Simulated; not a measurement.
# Calculated gradients around a point defect for GaAs with Zr replacing Ga

Defect: Zr replacing Ga, cell charge +1, 54 atoms; a supercell of GaAs (zinc blende type, F-43m) built from a structure deposited in the COD, with the ions relaxed around the defect (PBE).

Space group F-43m (No. 216); a = 16.9611 Å.

```
site  Wyckoff  site symmetry       x       y       z
  Zr       4a           -43m  0.0000  0.0000  0.0000
 Ga2      48h            ..m  0.1685  0.0015  0.1685
 Ga5      16e            .3m  0.3338  0.8338  0.1662
 Ga9      16e            .3m  0.6668  0.6668  0.3332
Ga15      24f           2.mm  0.5000  0.6663  0.5000
As28      16e            .3m  0.0876  0.9124  0.0876
As29      24g           2.mm  0.2500  0.9160  0.2500
As33      48h            ..m  0.5833  0.7494  0.4167
As41      16e            .3m  0.4168  0.5832  0.4168
As54       4c           -43m  0.7500  0.2500  0.7500
```

One atom of each set is listed; the run and its k-mesh use a cell of 54 atoms with edges of 11.99, 11.99, 11.99 Å.

Method: Kohn–Sham DFT, r2SCAN, plane waves and PAW, scalar-relativistic, 500 eV cutoff, Γ-centred 2×2×2 k-points, Fermi–Dirac smearing 0.01 eV, cell charge +1.

Conventions: |V_zz| ≥ |V_yy| ≥ |V_xx|, η = (V_xx − V_yy)/V_zz, C_Q = eQV_zz/h.

Moments used: Q(91Zr) = -176.0 mb; Q(75As) = 311.0 mb; Q(69Ga) = 171.0 mb.

(1) List the sites by distance from the defect with their parameters.

Answers

(1) The run is not spin-polarised.

```json
{"site": "Zr", "atoms alike": "1", "distance (Å)": "0.00", "to the next image (Å)": "11.99", "V_zz (10²¹ V/m²)": "0.00", "η": "–", "C_Q (MHz)": "0"}
{"site": "As28", "atoms alike": "4", "distance (Å)": "2.57", "to the next image (Å)": "10.00", "V_zz (10²¹ V/m²)": "-12.38", "η": "0.00", "C_Q (MHz)": "-93.1"}
{"site": "Ga2", "atoms alike": "12", "distance (Å)": "4.04", "to the next image (Å)": "7.95", "V_zz (10²¹ V/m²)": "2.64", "η": "0.18", "C_Q (MHz)": "10.9"}
{"site": "As33", "atoms alike": "12", "distance (Å)": "4.70", "to the next image (Å)": "8.36", "V_zz (10²¹ V/m²)": "0.80", "η": "0.67", "C_Q (MHz)": "6.03"}
{"site": "Ga15", "atoms alike": "6", "distance (Å)": "5.66", "to the next image (Å)": "8.94", "V_zz (10²¹ V/m²)": "-0.27", "η": "0.77", "C_Q (MHz)": "-1.11"}
{"site": "As29", "atoms alike": "6", "distance (Å)": "6.16", "to the next image (Å)": "6.16", "V_zz (10²¹ V/m²)": "0.76", "η": "0.89", "C_Q (MHz)": "5.71"}
{"site": "Ga9", "atoms alike": "4", "distance (Å)": "6.92", "to the next image (Å)": "6.92", "V_zz (10²¹ V/m²)": "-0.24", "η": "0.00", "C_Q (MHz)": "-0.982"}
{"site": "Ga5", "atoms alike": "4", "distance (Å)": "6.92", "to the next image (Å)": "6.92", "V_zz (10²¹ V/m²)": "-0.58", "η": "0.00", "C_Q (MHz)": "-2.39"}
{"site": "As54", "atoms alike": "1", "distance (Å)": "7.34", "to the next image (Å)": "7.34", "V_zz (10²¹ V/m²)": "0.00", "η": "–", "C_Q (MHz)": "0"}
{"site": "As41", "atoms alike": "4", "distance (Å)": "7.35", "to the next image (Å)": "7.35", "V_zz (10²¹ V/m²)": "0.19", "η": "0.00", "C_Q (MHz)": "1.46"}
```

In the pure host every site is cubic and has no gradient, so all of these come from the defect and its images.

The impurity has 4 As at 2.57 Å.

The defect repeats with the cell of 54 atoms, so it feels its images. As29, Ga9, Ga5, As54 and As41 lie about as near to a second image as to the first, so V_zz and η there (zeros too) aren't those beside a lone defect. The relaxation keeps the site symmetry -43m of the start, so the impurity can't leave its site; a start off the site could end lower. A uniform background compensates the cell's charge. Without spin–orbit coupling (the program notes it for Zr) the gradients can shift by some per cent, and by up to a factor of two as the program warns. Where η is near 1 the sign of V_zz means little.

Run time: the run behind this (54 atoms in its input) needed 2.3 min on 4 threads of Arm Neoverse V2, with a peak memory of 6.2 GiB. Command: `dft run input.yaml --threads 4 --pin off --max-ram 8192MiB --backend cpu --events-out ev --progress --plain --runs-dir out`. The machine was shared, and the program was a development build.
